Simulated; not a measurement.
input.yaml

```yaml
crystal:
  lattice:
    - [8.7833180656, 0.0, 0.0]
    - [-4.3916590328, 7.6065765743, 0.0]
    - [0.0, 0.0, 5.2769070727]
  atoms:
    - { symbol: Cs, position: [1.0, 1.0, 0.0] }
    - { symbol: Cs, position: [0.3333333333, 0.6666666667, 0.5] }
    - { symbol: Cs, position: [0.6666666667, 0.3333333333, 0.5] }
hamiltonian:
  xc: pbe
  pseudopotentials:
    kind: paw
    paw:
      Cs: "pseudopotentials/Cs.paw"
basis:
  ecutwfc: 420
  fft_grid_basis: typed
kpoints:
  mp_grid: { grid: [6, 6, 8], shift: [0, 0, 0] }
magnetization:
  spin_polarized: false
scf:
  occupations: { method: fermi_dirac, width: 0.1 }
```

Terminal output

```
Engine: dft, x86_64-unknown-linux-gnu
Pseudopotentials: kind: paw
Pseudopotential: Cs, paw, valence charge 9, recommended cutoff 420 eV (normal) 
Functional definition: PBE
  parameter kappa = 0.804
  parameter beta = 0.06672455060314922
  exchange = pbe_x(kappa = kappa, mu = beta*pi^2/3)
  correlation = pbe_c(beta = beta)
Crystal: 3 atoms, lattice volume = 352.555 Å³
Basis set: ecut = 420 eV, 6875 PW (Γ)
Bands: 18, of which v1, the nominal top of the filled ones, is band 14 counted from 1 (13 counted from 0)
Symmetry: 24 space group operations
Space group: P6/mmm (ITA 191), of the structure as read, at distance tolerance 7.1e-5 Å
k-points: 35 of 288
Non-local potential: Cs, projectors of the file, l = 0: 3, l = 1: 2, l = 2: 2, l = 3: 2
PAW form: soft (Blöchl's): semilocal exchange-correlation on the pseudo side does not see the compensation charge
PAW one-centre angular grid: Cs, 194 points (default); XC on 64 Gauss nodes
Initial density: superposition of atomic densities (neutral atoms: chi_scale 0, normalization atom), corrected by the library's trained network
Initial wavefunctions: pseudopotential atomic-orbital guess
Functional: x = pbe(κ = 0.804, μ = 0.2195149727645171), c = pbe(β = 0.06672455060314922)
SCF iter   1: F=—  HF=-17012.329708 eV  |F-HF|=—  |Δ(HF+E_count)|=         —  Δρ=3.88e-4  dr2=8.37e-4  ethr=1.77e-3  ⟨swp⟩=6.6  Hψ=3415  notcnv=0
SCF iter   2: F=—  HF=-17012.329820 eV  |F-HF|=—  |Δ(HF+E_count)|=   1.13e-4  Δρ=2.15e-4  dr2=3.50e-4  ethr=3.10e-6  ⟨swp⟩=2.6  Hψ=1516  notcnv=0
SCF iter   3: F=—  HF=-17012.329994 eV  |F-HF|=—  |Δ(HF+E_count)|=   1.74e-4  Δρ=7.69e-5  dr2=7.28e-5  ethr=1.30e-6  ⟨swp⟩=2.9  Hψ=1188  notcnv=0
SCF iter   4: F=—  HF=-17012.330071 eV  |F-HF|=—  |Δ(HF+E_count)|=   7.72e-5  Δρ=2.90e-5  dr2=8.74e-6  ethr=2.70e-7  ⟨swp⟩=2.1  Hψ=765  notcnv=0
SCF iter   5: F=—  HF=-17012.330077 eV  |F-HF|=—  |Δ(HF+E_count)|=   5.62e-6  Δρ=7.04e-6  dr2=3.09e-7  ethr=3.24e-8  ⟨swp⟩=3.0  Hψ=1267  notcnv=0
SCF iter   6: F=-17012.330077 eV  HF=-17012.330077 eV  |F-HF|=5.11e-9  |Δ(HF+E_count)|=   2.86e-7  Δρ=1.99e-6  dr2=3.54e-8  ethr=3.70e-10  ⟨swp⟩=2.7  Hψ=1341  notcnv=0
SCF 1 converged in 6 iterations: F = -17012.330077 eV  dr2 = 3.54e-8
SCF converged after 6 iterations
Free energy (F): -17012.330077 eV
Harris-Foulkes:  -17012.330077 eV  (|F-HF|=5.11e-9)
Internal energy: -17012.206739 eV  (E = F + TS)
E sigma→0 (E₀):  -17012.268408 eV
Entropy (-TS):   -0.123338 eV (-41.113 meV/atom)
Fermi energy:    2.135724 eV
--- Per-component energies (eV) ---
  E_band       = -279.318478
  E_kinetic    = 422.170808
  E_local      = -1196.149018  (includes V_loc(G=0)·N_el)
  E_nonlocal   = 90.644934
  E_hartree    = 419.984342
  E_xc         = -518.535135
  E_vxc        = -373.499806  (∫ρ·V_xc dr)
  E_paw        = -15200.271379  (= ΣΔE_a)
  E_vpaw       = -62.454511  (= ΣTr[D̂ρ^β])
  E_aug_tail   = -0.000004  (compensation charges beyond the density's cutoff)
  E_ewald      = -1030.051287
  E_smearing   = -0.123338  (= −TS)
  E_closure    = 0.000000  (closes the sum)
  Σ components = -17012.330077   (vs F -17012.330077, Δ=0.00e0)
```

Cost: the run behind this (3 atoms in its input) took 22 s (wall time) on one thread (processor not recorded). The program was a development build.
